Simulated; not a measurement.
An ordered 4-atom cell of Ag₂BrCl on the rocksalt lattice (P4/mmm), relaxed with r2SCAN. It is tetragonal, P4/mmm (No. 123); conventional cell a = 4.017 Å, c = 5.653 Å, 22.81 Å³ an atom. Cl is surrounded by 6 Ag at 2.83–2.84 Å; Ag is surrounded by 2 Cl at 2.83 Å and 4 Br at 2.84 Å; Br is surrounded by 6 Ag at 2.83–2.84 Å; Ag is surrounded by 2 Br at 2.83 Å and 4 Cl at 2.84 Å.

The questions ask for values computed with a PAW code on this geometry. Values at 0 K without nuclear motion; no magnetic order is allowed, and the phase may be a hypothetical one.

Given (6×6×4 mesh): With r2SCAN the valence top lies at R and the conduction bottom at Γ, 1.18 eV higher; the smallest vertical gap, at Γ, is 3.44 eV.

(1) What does PBE+SOC give for the gap (6×6×4 mesh)?

(2) What does HSE06 give for the gap (4×4×4 mesh)?

(3) What are ε∞ and the Born charges with r2SCAN?

Results:

(1) With PBE+SOC the valence top lies at R and the conduction bottom at Γ, 0.56 eV higher; the smallest vertical gap, at Γ, is 2.66 eV. Spin-orbit coupling itself accounts for -0.03 eV. The gap differs by -0.62 eV from r2SCAN's.

(2) With HSE06 the valence top lies at R and the conduction bottom at Γ, 1.96 eV higher; the smallest vertical gap, at Γ, is 4.16 eV. The gap differs by +0.78 eV from r2SCAN's.

(3) The clamped-ion dielectric constant comes out as 4.86 along x and y, 4.87 along z. Born charges, averaged over directions: Cl -1.53, Ag +1.44, Br -1.34 e.

Only the levels marked +SOC include spin-orbit coupling.

The meshes of the hybrids are coarse, so their gaps aren't converged to the digits shown.

Cost: 7 timed runs behind this (inputs of 4 atoms) needed 5.8 s to 2.3 min of wall time each (median 23 s), on 2 threads of Arm Neoverse V1. Of these: PBE band structure, 5.8 s; r2SCAN single point, 8.1 s; PBE relaxation, 15 s; r2SCAN relaxation, 24 s; HSE06 single point, 76 s. Each time covers all that its run computed. The hosts were shared with other jobs. The program was a development build.
